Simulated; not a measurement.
Li started on a Si site and a N vacancy, 5.85 Å apart on the ideal sites in β-Si3N4, 41 atoms, charge 0 (first site at 0.232, 0.406, 0.417 in fractions of the cell)

All numbers come from an electronic-structure code (PAW, plane waves, no spin–orbit coupling) at the single k point (¼, ¼, ¼) without its symmetry partners. The atoms were relaxed with PBEsol in a fixed cell; other functionals are single points on those atoms unless said otherwise. The valence top and gap of the host come from its small cell on a dense mesh, with the band extrema sought between the mesh points, lined up by the mean potential, PBEsol gap 4.19 eV, r²SCAN gap 4.98 eV.

Cell: a = 7.625 Å, b = 7.625 Å, c = 8.731 Å, α = 90.00°, β = 90.00°, γ = 120.00°.

Nearest atoms after relaxation, from the placed atom (for vacancies from the middle of the vacant sites): N at 1.87 Å, N at 1.88 Å, N at 1.88 Å, N at 1.90 Å, Si at 2.87 Å, Si at 2.89 Å, Si at 3.00 Å, Si at 3.04 Å.

Chemical potentials μ are those of reference phases of the elements at zero temperature by the same functional (the usual solids, diamond for C, grey Sn, and the molecules H2, N2, O2, F2, Cl2, Br2 and S8).

| functional | E(defect) − E(host) − Σ nμ + q·E_VBM (eV) | monopole (eV) | alignment (eV) | formation energy at E_F = VBM (eV) | moment (μB) | wall time, shared host |
| --- | --- | --- | --- | --- | --- | --- |
| PBEsol | 11.15 | 0.00 | 0.00 | 11.15 | 0 (no spin) | 2.4 min on NVIDIA H100 (relaxation) |
| r²SCAN | 11.88 | 0.00 | 0.00 | 11.88 | 0 (no spin) | 23 s on NVIDIA H100 |

r²SCAN one-electron levels near the gap (the ten most localised at most), from the host's valence top:

```
level (eV)  spin  filling  atoms sharing it  element of the atom with most weight
     -0.26  both     1.58               4.8                                     N
     -0.23  both     0.42              10.3                                     N
      3.51  both     0.00               5.7                                    Si
      4.30  both     0.00              12.0                                    Si
      4.96  both     0.00              24.3                                spread
      5.21  both     0.00              28.5                                spread
```

The runs had no spin polarisation though PBEsol leaves holes or close levels at the Fermi level; a state of higher spin may be lower.

All elements are taken at their own reference at once; growth conditions shift these energies, within the limits that competing phases set.

One k point and a cell of this size can leave errors of several tenths of an eV in such numbers.
